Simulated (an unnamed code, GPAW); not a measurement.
## A script for Cd2SeS (GLLB-SC)

These are simulated results from GPAW 26.7.0, not measurements. The cell was built from a prototype and was relaxed with r2SCAN in plane waves (unnamed code). It may be hypothetical. All runs are without spin polarisation.

Space group P3m1 (No. 156), trigonal; a = 4.251 Å, c = 6.929 Å in the conventional setting, 27.11 Å³ an atom. Around S lie 4 Cd at 2.55–2.57 Å; around Se lie 4 Cd at 2.63–2.66 Å; around Cd lie 1 S at 2.55 Å and 3 Se at 2.63 Å; around Cd lie 3 S at 2.57 Å and 1 Se at 2.66 Å.

GLLB-SC is a model potential. Its fundamental gap is the Kohn-Sham gap plus a derivative discontinuity, which the script evaluates at the band edges among the listed k points. Its total energy isn't variational and serves nothing here.

The script, run.py:

```python
import json
from ase import Atoms
from gpaw import GPAW, PW, FermiDirac

atoms = Atoms(['S', 'Se', 'Cd', 'Cd'],
              cell=[[4.2505442, 0.0, 0.0], [-2.1252721, 3.68107926, 0.0], [0.0, 0.0, 6.92942561]],
              scaled_positions=[[0.666666667, 0.333333333, 0.002832038], [0.333333333, 0.666666667, 0.498048503], [0.666666667, 0.333333333, 0.635191999], [0.333333333, 0.666666667, 0.113927459]],
              pbc=True)
calc = GPAW(mode=PW(400), xc='GLLBSC', kpts={'size': (6, 6, 4), 'gamma': True},
            occupations=FermiDirac(0.02), maxiter=100, legacy_gpaw=True, txt='gpaw.txt')
atoms.calc = calc
res = {'energy': atoms.get_potential_energy(force_consistent=True)}
res['electrons'] = calc.get_number_of_electrons()
res['k'] = calc.get_ibz_k_points().tolist()
res['levels'] = [calc.get_eigenvalues(kpt=i).tolist() for i in range(len(res['k']))]
points = [[0.0, 0.0, 0.0], [0.5, 0.0, 0.0], [0.333333, 0.333333, 0.0], [0.0, 0.0, 0.5], [0.5, 0.0, 0.5], [0.333333, 0.333333, 0.5]]
bands = calc.fixed_density(kpts=points, symmetry='off', nbands=round(res['electrons']) // 2 + 6, convergence={'bands': -2}, txt='bands.txt')
res['points'] = [bands.get_eigenvalues(kpt=i).tolist() for i in range(len(points))]
homo, lumo = bands.get_homo_lumo()
potential = calc.hamiltonian.xc.response.calculate_discontinuity_potential(homo, lumo)
res['discontinuity'] = bands.hamiltonian.xc.response.calculate_discontinuity(potential)
json.dump(res, open('results.json', 'w'))
print('free energy (eV):', round(res['energy'], 5))
```

Command: `python run.py`.

The log gpaw.txt, trimmed of paths, versions and times, then the last line on the terminal. An iter line gives the energy in eV and the logarithms of the changes of orbitals (plane waves alone) and density (c: converged):

```
___ ___ ___ _ _ _
 |   |   |_  | | | |

 | | | | | . | | | |

 |__ |  _|___|_____|  26.7.0
 |___|_|

Input parameters:
  kpts: {gamma: True,
         size: (6, 6, 4)}
  maxiter: 100
  mode: {ecut: 400.0,
         name: pw}
  occupations: {fixmagmom: False,
                name: fermi-dirac,
                width: 0.02}
  xc: GLLBSC

System changes: positions, numbers, cell, pbc, initial_charges, initial_magmoms

Initialize ...

species:
  S:
    name:    Sulfur
    Z:       16.0
    valence: 6
    core:    10
    charge:  0.0  # [|e|]
    compensation charges:
      type: gauss
      rc: 0.24  # [Å]
      lmax: 2
    cutoffs:
      filter: 1.77  # [Å]
      core: 1.66  # [Å]
    projectors
    | kind |    occ | energy [eV] | rcut [Å] |

    |------|--------|-------------|----------|

    |   3s |  2.000 |     -20.260 |    0.974 |

    |   3p |  4.000 |     -10.120 |    0.979 |

    |    s |        |       6.952 |    0.974 |

    |    p |        |      17.091 |    0.979 |

    |    d |        |       0.000 |    0.900 |

    Using partial waves for S as LCAO basis

  Se:
    name:    Selenium
    Z:       34.0
    valence: 6
    core:    28
    charge:  0.0  # [|e|]
    compensation charges:
      type: gauss
      rc: 0.27  # [Å]
      lmax: 2
    cutoffs:
      filter: 1.77  # [Å]
      core: 2.61  # [Å]
    projectors
    | kind |    occ | energy [eV] | rcut [Å] |

    |------|--------|-------------|----------|

    |   4s |  2.000 |     -19.929 |    0.847 |

    |   4p |  4.000 |      -9.440 |    1.005 |

    |    s |        |       7.282 |    0.847 |

    |    p |        |      17.771 |    1.005 |

    |    d |        |       0.000 |    0.847 |

    Using partial waves for Se as LCAO basis

  Cd:
    name:    Cadmium
    Z:       48.0
    valence: 12
    core:    36
    charge:  0.0  # [|e|]
    compensation charges:
      type: gauss
      rc: 0.38  # [Å]
      lmax: 2
    cutoffs:
      filter: 2.12  # [Å]
      core: 2.62  # [Å]
    projectors
    | kind |    occ | energy [eV] | rcut [Å] |

    |------|--------|-------------|----------|

    |   5s |  2.000 |      -8.047 |    1.191 |

    |   5p |  0.000 |      -3.235 |    1.228 |

    |   4d | 10.000 |     -14.478 |    1.164 |

    |    s |        |      19.165 |    1.191 |

    |    p |        |      23.976 |    1.228 |

    |    d |        |      12.733 |    1.164 |

    Using partial waves for Cd as LCAO basis

Reference energy: -381101.523684  # eV

Spin-paired calculation

Convergence criteria:
 Maximum [total energy] change in last 3 cyles: 0.0005 eV / valence electron
 Maximum integral of absolute [dens]ity change: 0.0001 electrons / valence electron
 Maximum integral of absolute [eigenst]ate change: 4e-08 eV^2 / valence electron
 Maximum number of scf [iter]ations: 100
 (Square brackets indicate name in SCF output, whereas a 'c' in
 the SCF output indicates the quantity has converged.)

Symmetries present (total): 2

  ( 1  0  0)  (-1  0  0)
  ( 0  1  0)  ( 1  1  0)
  ( 0  0  1)  ( 0  0  1)

144 k-points: 6 x 6 x 4 Monkhorst-Pack grid + [1/12,1/12,1/8]
47 k-points in the irreducible part of the Brillouin zone
       k-points in crystal coordinates                weights
   0:     0.00000000    0.00000000    0.00000000          1/144
   1:     0.00000000    0.00000000    0.25000000          2/144
   2:     0.00000000    0.00000000    0.50000000          1/144
   3:     0.00000000    0.16666667   -0.25000000          2/144
   4:     0.00000000    0.16666667    0.00000000          2/144
   5:     0.00000000    0.16666667    0.25000000          2/144
   6:     0.00000000    0.16666667    0.50000000          2/144
   7:     0.00000000    0.33333333   -0.25000000          2/144
   8:     0.00000000    0.33333333    0.00000000          2/144
   9:     0.00000000    0.33333333    0.25000000          2/144
          ...
  46:     0.50000000    0.50000000    0.50000000          2/144

Wave functions: Plane wave expansion
  Cutoff energy: 400.000 eV
  Number of coefficients (min, max): 1918, 1992
  Pulay-stress correction: 0.000000 eV/Ang^3 (de/decut=0.000000)
  Using FFTW library
  ScaLapack parameters: grid=1x1, blocksize=None
  Wavefunction extrapolation:
    Improved wavefunction reuse through dual PAW basis

Occupation numbers: Fermi-Dirac:
  width: 0.0200  # eV

Eigensolver
   Davidson(niter=2)

Densities:
  Coarse grid: 20*20*32 grid
  Fine grid: 40*40*64 grid
  Total Charge: 0.000000

Density mixing:
  Method: separate
  Backend: msr1
  Linear mixing parameter: 0.05
  old densities: 10
  Width of damping distribution: 1.1
  Damping of long wavelength oscillations: 20

Hamiltonian:
  XC and Coulomb potentials evaluated on a 40*40*64 grid
  Using the GLLBSC Exchange-Correlation functional
  External potential:
    NoExternalPotential

XC parameters: GLLBSC functional being used consists of
  -----------------------------------------------------------------------
  | Weight | Module     | Description                                   |

  -----------------------------------------------------------------------
  |  1.000 | SCREENING  | GGA_X_PBE_SOL with 2 nearest neighbor stencil |

  |  1.000 | RESPONSE   | eps=0.0500 eV                                 |

  |  1.000 | XC         | GGA_C_PBE_SOL with 2 nearest neighbor stencil |

  -----------------------------------------------------------------------

Total number of cores used: 1

Number of atoms: 4
Number of atomic orbitals: 26
Number of bands in calculation: 26
Number of valence electrons: 36
Bands to converge: occupied

... initialized

Initializing position-dependent things.

Density initialized from atomic densities
Creating initial wave functions:
  26 bands from LCAO basis set
Positions:
   0 S      2.125272    1.227026    0.019624    ( 0.0000,  0.0000,  0.0000)
   1 Se    -0.000000    2.454053    3.451190    ( 0.0000,  0.0000,  0.0000)
   2 Cd     2.125272    1.227026    4.401516    ( 0.0000,  0.0000,  0.0000)
   3 Cd    -0.000000    2.454053    0.789452    ( 0.0000,  0.0000,  0.0000)

Unit cell:
           periodic     x           y           z      points  spacing
  1. axis:    yes    4.250544    0.000000    0.000000    20     0.1841
  2. axis:    yes   -2.125272    3.681079    0.000000    20     0.1841
  3. axis:    yes    0.000000    0.000000    6.929426    32     0.2165

  Lengths:   4.250544   4.250544   6.929426
  Angles:   90.000000  90.000000 120.000000

Effective grid spacing dv^(1/3) = 0.2038

iter:   1   -14.427318
iter:   2   -14.189686   -0.86  -1.14
iter:   3   -12.785053   -1.51  -1.09
iter:   4   -12.772386   -2.00  -1.46
iter:   5   -12.713679   -1.92  -1.29
iter:   6   -12.741391   -2.59  -1.77
iter:   7   -12.621557   -2.91  -2.14
iter:   8   -12.744780   -2.56  -2.06
iter:   9   -12.748592   -4.04  -2.90
iter:  10   -12.732402c  -4.69  -3.01
iter:  11   -12.735267c  -5.32  -3.17
iter:  12   -12.738841c  -5.60  -3.63
iter:  13   -12.736705c  -6.32  -3.57
iter:  14   -12.735248c  -6.29  -4.04c
iter:  15   -12.735728c  -7.04  -4.15c
iter:  16   -12.735509c  -7.81c -4.89c

Converged after 16 iterations.

Energy contributions relative to reference atoms: (reference = -381101.523684)

Kinetic:       +109.028283
Potential:     -100.467739
External:        +0.000000
XC:             -22.107181
Entropy (-ST):   -0.000000
Local:           +0.811127
SIC:             +0.000000
--------------------------
Free energy:    -12.735509
Extrapolated:   -12.735509

GLLBSC response reference energy: 2.07765 eV (from HOMO)

Showing only first 2 kpts
 Kpt  Band  Eigenvalues  Occupancy
  0    16      2.07762    2.00000
  0    17      2.07762    2.00000
  0    18      3.26977    0.00000
  0    19      4.80307    0.00000

  1    16      2.00054    2.00000
  1    17      2.00055    2.00000
  1    18      4.11677    0.00000
  1    19      4.89588    0.00000

Fermi level: 2.89879

Gap: 1.192 eV
Transition (v -> c):
  (s=0, k=0, n=17, [0.00, 0.00, 0.00]) -> (s=0, k=0, n=18, [0.00, 0.00, 0.00])
No difference between direct/indirect transitions

free energy (eV): -12.73551
```

The gap in the log is over the mesh alone; results.json adds the listed points. GLLB-SC gives a gap of 1.72 eV (1.192 eV Kohn-Sham over the listed points plus 0.524 eV discontinuity). On the same cell, plane-wave PBE (unnamed code, 12×12×4 k points and the special points) gives a gap of 0.75 eV and r2SCAN a gap of 1.22 eV; on shared hosts these took about 23 and 55 core-seconds on the 4-atom cell. Semilocal gaps usually lie below measured ones.

The runs are scalar-relativistic, without spin-orbit coupling.
